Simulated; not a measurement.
Level of theory: DFT PBE, scalar-relativistic, plane waves, PAW. Settings: cutoff 420 eV, Γ-centred meshes spaced at most about 0.3 Å⁻¹, and about 0.25 Å⁻¹ or finer for metals (2π included), Gaussian smearing. Spin is collinear.

Each guess is relaxed in cell and atoms at zero pressure, on a coarse mesh first where it starts far from rest and then on a converged one. The steps can't lower the symmetry of the start, but it can rise. Energies are static (0 K, no zero-point motion).

Two unrelaxed guesses for MnH₄:

Guess 1. (collinear spin from parallel moments)

```cif
data_structure
_symmetry_space_group_name_H-M 'P-3m1'
_symmetry_Int_Tables_number 164
_cell_length_a 2.4172
_cell_length_b 2.4172
_cell_length_c 7.7725
_cell_angle_alpha 90.000
_cell_angle_beta 90.000
_cell_angle_gamma 120.000
_cell_volume 39.33
loop_
_atom_site_label
_atom_site_type_symbol
_atom_site_symmetry_multiplicity
_atom_site_Wyckoff_symbol
_atom_site_fract_x
_atom_site_fract_y
_atom_site_fract_z
_atom_site_occupancy
Mn1 Mn 1 a 0.00000 0.00000 0.00000 1
H1 H 2 d 0.33333 0.66667 0.86586 1
H2 H 2 d 0.33333 0.66667 0.37680 1
```

Guess 2. (collinear spin from parallel moments)

```cif
data_structure
_symmetry_space_group_name_H-M 'Im-3m'
_symmetry_Int_Tables_number 229
_cell_length_a 4.3815
_cell_length_b 4.3815
_cell_length_c 4.3815
_cell_angle_alpha 90.000
_cell_angle_beta 90.000
_cell_angle_gamma 90.000
_cell_volume 84.11
loop_
_atom_site_label
_atom_site_type_symbol
_atom_site_symmetry_multiplicity
_atom_site_Wyckoff_symbol
_atom_site_fract_x
_atom_site_fract_y
_atom_site_fract_z
_atom_site_occupancy
Mn1 Mn 2 a 0.00000 0.00000 0.00000 1
H1 H 8 c 0.25000 0.25000 0.75000 1
```

Task: Where do they end, and which end is lower?

Result: Guess 1 ends lower, by 17 meV/atom. Guess 1: P-3m1 at 7.9 Å³/atom → P-3m1 at 8.9 Å³/atom; Guess 2: Im-3m at 8.4 Å³/atom → Im-3m at 6.5 Å³/atom. Counting H atoms around Mn (those within 1.25 times the shortest such distance or 1.15 times the sum of covalent radii), the end of guess 1 has Mn 6 and the end of guess 2 has Mn 8. End of guess 1. Conventional cell: a = 2.428 Å, c = 8.684 Å. Around Mn lie 6 H at 1.74 Å and 6 Mn at 2.43 Å; H on its first site is surrounded by 3 Mn at 1.74 Å; H on its second site is surrounded by 3 H at 1.40 Å (long contacts). End of guess 2. Conventional cell: a = 4.016 Å. Mn is surrounded by 8 H at 1.74 Å; around H lie 2 Mn at 1.74 Å and 6 H at 2.01 Å.

Ends held by symmetry can be saddle points. Neither end is the lowest form computed: that has space group C2/m (No. 12) and lies 0.32 eV/atom below the better end. Even the lowest of the cells shown lies +0.39 eV/atom against the elements. For metals, differences of a few meV/atom aren't resolved. Weakly bound directions are ill-defined at this level, which has no dispersion term (P-3m1), and this can change margins and order among such cells. With hydrogen, zero-point motion can shift such differences by 10 meV/atom or more. Another magnetic order may lie lower. Some candidate types were left out of the draw beforehand, so a known form may be missing.
